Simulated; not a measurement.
## SrBr₂ in the MoSi2-type structure

Method: PBE, scalar-relativistic; no spin polarisation; PAW, 420 eV, 12×12×12 k-mesh, Gaussian smearing of 0.05 eV. The datasets are the program's generated set soft_2.

```cif
data_structure
_symmetry_space_group_name_H-M 'P 1'
_symmetry_Int_Tables_number 1
_cell_length_a 7.6758
_cell_length_b 7.6758
_cell_length_c 7.6758
_cell_angle_alpha 150.720
_cell_angle_beta 150.720
_cell_angle_gamma 41.885
_cell_volume 107.92
loop_
_atom_site_label
_atom_site_type_symbol
_atom_site_fract_x
_atom_site_fract_y
_atom_site_fract_z
_atom_site_occupancy
Sr1 Sr 0.00000 0.00000 0.00000 1
Br1 Br 0.37968 0.37968 0.00000 1
Br2 Br 0.62032 0.62032 0.00000 1
```

The start was a prototype's sites filled with these elements. The Crystallography Open Database lists the compound in space groups Pnma, P4/n, so this is a trial structure.

The cell above was scaled in volume, and shape and atoms were relaxed at each volume within its symmetry. Energies are counted from the cell above.

The cell is relaxed to zero pressure at this level.

```
V (Å³/atom)  ΔE (meV/atom)  P (GPa)  gap on the mesh (eV)
      33.99            1.1     0.24                  3.14
      34.53            0.5     0.17                  3.18
      35.25            0.1     0.08                  3.20
      35.97            0.0     0.00                  3.20
      36.69            0.1    -0.04                  3.20
      37.41            0.3    -0.07                  3.20
      38.49            0.8    -0.08                  3.20
      39.57            1.3    -0.08                  3.19
```

Q: Can a bulk modulus be trusted from these points?

A: No. The energies are smooth (scatter 0.01 meV/atom), but the fit's B0′ of 17.6 is out of the usual range: the curve is too flat or too lopsided over this range, as for soft or weakly bound crystals, and a third-order form can't fix it.

Semilocal functionals underestimate band gaps, commonly by a third or more. The structure is built of weakly bound layers, and this functional has no dispersion term, so their spacing and all that hangs on it (volume, the soft elastic constants, low modes, dielectric constants) are poorly given.

Wall times with 3 atoms in the input, where recorded: PBE fixed-volume relaxation (7 runs), 43 to 68 s each; PBE single point, 58 s. They ran on 2 threads of Arm Neoverse V1. Launch command: `dft run input.yaml --threads 2 --pin off --max-ram 2662MiB --backend cpu --events-out ev --progress --plain --runs-dir out`. This isn't a like-for-like benchmark. The hosts were shared with other jobs. The program was a development build.
